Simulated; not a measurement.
## InSb at a changed volume: ¹²³Sb nuclear quadrupole resonance

Cell: a COD entry, relaxed with PBE at fixed cell and then changed (volume scaled by 0.94, ions relaxed).

```yaml
crystal:
  lattice:
    - [5.24764, 0.00000, 0.00000]
    - [0.00000, 5.59540, 0.00000]
    - [0.00000, 0.00000, 3.00047]
  atoms:
    - { symbol: In, position: [0.00000, 0.00000, 0.14476] }
    - { symbol: In, position: [0.50000, 0.50000, 0.85524] }
    - { symbol: Sb, position: [0.50000, 0.00000, 0.69334] }
    - { symbol: Sb, position: [0.00000, 0.50000, 0.30666] }
```

Atoms are numbered from 1 in the order listed; like atoms form one site, named after its first atom.

Level of theory: DFT, PBE, plane waves and PAW, scalar-relativistic, 420 eV cutoff, Γ-centred 9×8×15 k-points, Fermi–Dirac smearing 0.05 eV.

¹²³Sb: I = 7/2, Q = -692.0 mb (year-2017 value). Static lattice, zero field.

Task: At which frequencies do the ¹²³Sb NQR lines lie?

Result: For I = 7/2 and η = 0 the lines are |C_Q|/14 times 1, 2 and 3; η shifts the lowest up most.

```csv
site,atoms,V_zz (10²¹ V/m²),C_Q (MHz),η,line frequencies (MHz)
Sb,"3, 4",-12.01,201,0.95,"26.8, 37.0, 38.9"
```

Task: And for 121Sb (I = 5/2, Q = -543.0 mb) on Sb?

Result: C_Q scales with Q to 158 MHz, with lines at 40.4, 42.1, 82.4 MHz.

The run finds no gap above 0.1 eV (a metal, or nearly one), so the gradients can move by 10 % or more with the k-mesh. Without spin–orbit coupling (the program notes it for In and Sb) the gradients can shift by some per cent, and by up to a factor of two, as the program warns. With these PAW files V_zz is typically within 2 to 3 % of all-electron values, but misses above 10 % occur on Sb. At this changed cell the PBE pressure is 21 GPa.

Timing: the run behind this (4 atoms in its input) needed 2.3 min of wall time on one thread of Intel Xeon Platinum 8259CL (Skylake/Cascade Lake), with a peak memory of 0.87 GiB. The command was `dft run input.yaml --threads 1 --pin off --max-ram 3072MiB --backend cpu --events-out ev --progress --plain --runs-dir out`. The host was shared, and the program was a development build.
